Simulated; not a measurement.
This is a single-point calculation with a PAW code on Al3InAs4 as one 8-atom ordering (P-4m2) on the zincblende lattice; the level of theory is PBE0. Cell and atoms come from a relaxation with r2SCAN.

```yaml
crystal:
  lattice:
    - [4.0869934567, 0.0, 0.0]
    - [0.0, 4.0869934567, 0.0]
    - [0.0, 0.0, 11.5714564988]
  atoms:
    - { symbol: Al, position: [0.0, 0.0, 0.7588553666] }
    - { symbol: As, position: [0.0, 0.5, 0.879459392] }
    - { symbol: Al, position: [0.5, 0.5, 0.0] }
    - { symbol: As, position: [0.5, 0.0, 0.120540608] }
    - { symbol: Al, position: [0.0, 0.0, 0.2411446334] }
    - { symbol: As, position: [0.0, 0.5, 0.3596158853] }
    - { symbol: In, position: [0.5, 0.5, 0.5] }
    - { symbol: As, position: [0.5, 0.0, 0.6403841147] }
kpoints:
  mp_grid: { grid: [4, 4, 2] }
  band_path:
    path:
      - [0.0, 0.0, 0.0]
      - [0.0, 0.5, 0.0]
      - [0.5, 0.5, 0.0]
      - [0.0, 0.0, 0.5]
      - [0.0, 0.5, 0.5]
      - [0.5, 0.5, 0.5]
    npoints: 1
hamiltonian:
  xc: pbe0
scf:
  occupations: { method: fixed }
  n_extra_bands: 6
output:
  forces: true
  stress: true
  eigenvalues: true
```

In the abridged output below, numbers in square brackets stand for lines, or ends of lines, that were taken out.
```
scf.n_extra_bands = 6 over 41 filled bands (N_el = 82.0): the run solves 47 bands
Pseudopotential: Al, paw, valence charge 3, recommended cutoff 420 eV (normal)
Pseudopotential: As, paw, valence charge 15, recommended cutoff 420 eV (normal)
Pseudopotential: In, paw, valence charge 13, recommended cutoff 420 eV (normal)
Functional definition: PBE0
Crystal: 8 atoms, lattice volume = 193.284 Å³
[1]
Symmetry: 8 space group operations
Space group: P-4m2 (ITA 115)
k-points: 12 of 32
hybrid outer 1: dexx = +3.702e-2 eV, tail = 1.85e-4 eV
hybrid outer 2: dexx = +6.461e-6 eV, tail = 1.21e-7 eV, Δε = 3.16e-3 eV, ΔF = 5.18e-3 eV/Å
hybrid outer 3: dexx = +8.454e-10 eV, tail = 4.32e-10 eV, Δε = 5.82e-5 eV, ΔF = 7.41e-5 eV/Å
hybrid SCF converged: 3 outer / 17 inner (+5 warm-up)
Free energy (F): -26648.077458 eV
[2]
--- Forces (eV/Å), atoms counted from 1 ---
[3]
--- Stress (GPa, compression-positive) ---
        0.251470       0.000000       0.000000
        0.000000       0.251470       0.000000
        0.000000       0.000000      -0.356352
  P = ⅓ Tr σ = 0.0489 GPa (0.489 kbar)
--- Band table (eV; the first three rows and the last of 12) ---
[4]
```

The rows of the band table are 0: (0, 0, 0) = Γ, 1: (0, 0, -1/2) = Z, 2: (0, 1/4, 0), 11: (-1/2, -1/2, -1/2) = A.

Task: Give the withheld lines. They hold the Fermi energy and the band table, the forces, cutoff and plane waves at Γ.

Result:
```
[1]
Basis set: ecut = 420 eV, 3791 PW (Γ)
[2]
Fermi energy:    5.979791 eV
[3]
  atom   1  Al      0.00000      0.00000      0.00642
  atom   2  As      0.00000      0.00000    -0.00315
  atom   3  Al      0.00000      0.00000      0.00000
  atom   4  As      0.00000      0.00000      0.00315
  atom   5  Al      0.00000      0.00000    -0.00642
  atom   6  As      0.00000      0.00000      0.02929
  atom   7  In      0.00000      0.00000      0.00000
  atom   8  As      0.00000      0.00000    -0.02929
[4]
  k-point 0: bands = […, 4.2098, 4.5912, 4.5912, 5.8414, 5.9798, 5.9798, 8.6921, 8.7087, 9.4023, 9.7170, …]
  k-point 1: bands = […, 4.2580, 4.4602, 5.1815, 5.1815, 5.6181, 5.6181, 8.7853, 9.1587, 9.6814, 10.0498, …]
  k-point 2: bands = […, 4.4180, 4.4463, 4.5174, 4.8178, 4.8195, 5.8073, 9.4243, 10.0418, 10.1347, 10.4051, …]
  k-point 11: bands = […, 3.0886, 3.0961, 3.0961, 3.1299, 3.2016, 3.2016, 9.7058, 9.7058, 9.8345, 9.8345, …]
```
Only the leading digits can be foreseen; the rest is this run's record.

With PBE0 the valence top lies at Γ and the conduction bottom at M, 2.69 eV higher; the smallest vertical gap, at Γ, is 2.71 eV. Least and direct gap differ so little that the kind isn't settled. A second conduction valley, at Γ, lies only 18 meV higher, so their order isn't settled. The mean stress, 0.0 GPa, is small, and the program warns that its thresholds are loose for a hybrid's stress. The largest force is 0.03 eV/Å.

Command: `dft run input.yaml --threads 4 --pin off --max-ram 6451MiB --backend cpu --events-out ev --progress --plain --runs-dir out`. It took 2.3 min on 4 threads of Arm Neoverse V1, on a shared host, load about 1.4 per core; peak host memory 2.8 GiB.

Spin-unpolarised throughout. Whether this structure exists isn't addressed.

No spin-orbit coupling is included; it can move band edges with weight on the heavy atoms by tenths of an eV.

The meshes of the hybrids are coarse, so their gaps aren't converged to the digits shown.
